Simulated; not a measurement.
LaP in the zincblende structure

Level of theory: DFT, r²SCAN, scalar-relativistic, no spin polarisation; plane waves to 500 eV with PAW datasets, Γ-centred 6×6×6 mesh, 0.05 eV Gaussian smearing; PAW files: the program's generated set soft_2.

```
CELL_PARAMETERS angstrom
0.00000 3.31640 3.31640
3.31640 0.00000 3.31640
3.31640 3.31640 0.00000
ATOMIC_POSITIONS crystal
La 0.00000 0.00000 0.00000
P 0.25000 0.25000 0.25000
```

This is a trial structure; measured cells of the compound in the Crystallography Open Database are in space group Fm-3m (rock salt).

The cell is relaxed to zero pressure at this level.

The cell has space group F-43m (read at 0.01 Å). In it the stress is 0.00, 0.00, 0.00, 0.00, 0.00, 0.00 GPa and the largest force component 0.000 eV/Å. Each change below starts from this cell, without further relaxation. Stress is in GPa, positive in compression, in the order xx, yy, zz, yz, xz, xy; energies are counted from the cell above.

**Question.** What happens when atom 1 (La) is moved by 0.20 Å along x?

**Answer.** The energy changes by 101.6 meV per cell, and the force on it along the shift is -1.015 eV/Å (−F/u = 5.07 eV/Å²). Stress: 0.01, 0.85, 0.85, 3.06, 0.00, 0.00. The gap on the mesh goes from 1.77 eV to 1.59 eV.
| atom | Fx (eV/Å) | Fy | Fz |
| --- | --- | --- | --- |
| La1 | -1.015 | 0.000 | 0.000 |
| P2 | 1.015 | 0.000 | 0.000 |
In a harmonic crystal the energy would rise by −½F·u = ½ × 5.07 × 0.20² eV = 101.5 meV, which matches.

**Question.** What stress follows from an engineering strain of -2 % in xx, atoms carried along?

**Answer.** 1.01, 0.99, 0.99, 0.00, 0.00, 0.00 GPa; the energy changes by 4.6 meV per cell. The gap on the mesh goes from 1.77 eV to 1.69 eV.
The change of the stress over the strain gives a clamped-atom stiffness of about 51 GPa for this component, a secant value that lies under the elastic constant in tension and over it in compression, by several per cent for each per cent of strain.
In a harmonic crystal the energy would rise by V(½Cε² − σ₀ε), with σ₀ the stress of the unstrained cell, = 4.6 meV, which matches.

**Question.** All atoms and the cell are disturbed at random:
```
CELL_PARAMETERS angstrom
-0.01709 3.26808 3.33656
3.31374 -0.01371 3.33318
3.31432 3.26528 -0.01429
ATOMIC_POSITIONS crystal
La 0.00676 0.00463 0.97433
P 0.24324 0.24537 0.27567
```
Give the energy change, the stress and the forces.

**Answer.** 118.7 meV per cell; stress 0.66, 0.75, 0.96, -2.29, -2.07, 1.63 GPa. The gap on the mesh goes from 1.77 eV to 1.67 eV.
| atom | Fx (eV/Å) | Fy | Fz |
| --- | --- | --- | --- |
| La1 | 0.846 | 0.752 | -0.667 |
| P2 | -0.846 | -0.752 | 0.667 |

Semilocal functionals underestimate band gaps, commonly by a third or more. For elements this heavy, spin–orbit coupling would shift levels and gaps; it isn't included here.

Run times: 4 timed runs behind this (r2SCAN single point; inputs of 2 atoms) took 4.3 to 17 s of wall time each, on 2 threads of Arm Neoverse V2. Launch command: `dft run input.yaml --threads 2 --pin off --max-ram 2662MiB --backend cpu --events-out ev --progress --plain --runs-dir out`. The hosts were shared, so the times are rough. The program was a development build.
